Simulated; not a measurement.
# ZrCl2: the cost of one run

Computed with an electronic-structure code (DFT PBE, scalar-relativistic, plane waves, PAW, unless a step's input says otherwise).

1 further run of the same task is left out (set aside as unsound or not needed).

## Step 1: The starting structure

Symmetry: R3m, No. 160, trigonal system. Conventional cell: a = 3.382 Å, b = 3.382 Å, c = 19.380 Å, α = 90.00°, β = 90.00°, γ = 120.00°. Zr (site symmetry 3m) has 6 Cl at 2.58 to 2.59 Å as nearest neighbours. Cl (site symmetry 3m) is surrounded by 3 Zr at 2.59 Å. Cl (site symmetry 3m) is surrounded by 3 Zr at 2.58 Å.

Structure file:

```xyz
3
Lattice="1.6910 0.9763 6.4600 -1.6910 0.9763 6.4600 0.0000 -1.9526 6.4600" Properties=species:S:1:pos:R:3 pbc="T T T"
Zr    0.0000    0.0000    0.0000
Cl    0.0000    0.0000   11.2210
Cl    0.0000    0.0000   14.6125
```

The structure comes from the Crystallography Open Database.

## Step 2: A change within the space group

The change: strain xx, yy, zz, yz, xz, xy = +1.4, +1.4, +2.9, +0.0, +0.0, +0.0 %; atoms moved by 0.10 Å root mean square, at most 0.12 Å.

input.yaml reads:

```yaml
crystal:
  lattice:
    - [1.7149619277, 0.9901337305, 6.6484382]
    - [-1.7149619277, 0.9901337305, 6.6484382]
    - [0.0, -1.9802674612, 6.6484382]
  atoms:
    - { symbol: Zr, position: [6.66989e-05, 6.66989e-05, 6.66989e-05] }
    - { symbol: Cl, position: [0.5726472816, 0.5726472816, 0.5726472816] }
    - { symbol: Cl, position: [0.7602860195, 0.7602860195, 0.7602860195] }
basis:
  ecutwfc: 420
kpoints:
  mp_grid: { grid: [9, 9, 9] }
hamiltonian:
  xc: pbe
scf:
  occupations: { method: gaussian, width: 0.02 }
output:
  forces: true
  stress: true
  eigenvalues: true
```

Run with:

```sh
$ dft run input.yaml --threads 1 --pin off --max-ram 1331MiB --backend cpu --events-out ev --progress --plain --runs-dir out
```

**Question.** How long does this run take on 1 thread of an x86-64 CPU, shared host, and how much memory does it need?

About 7.2 s, with a peak of 0.45 GiB.
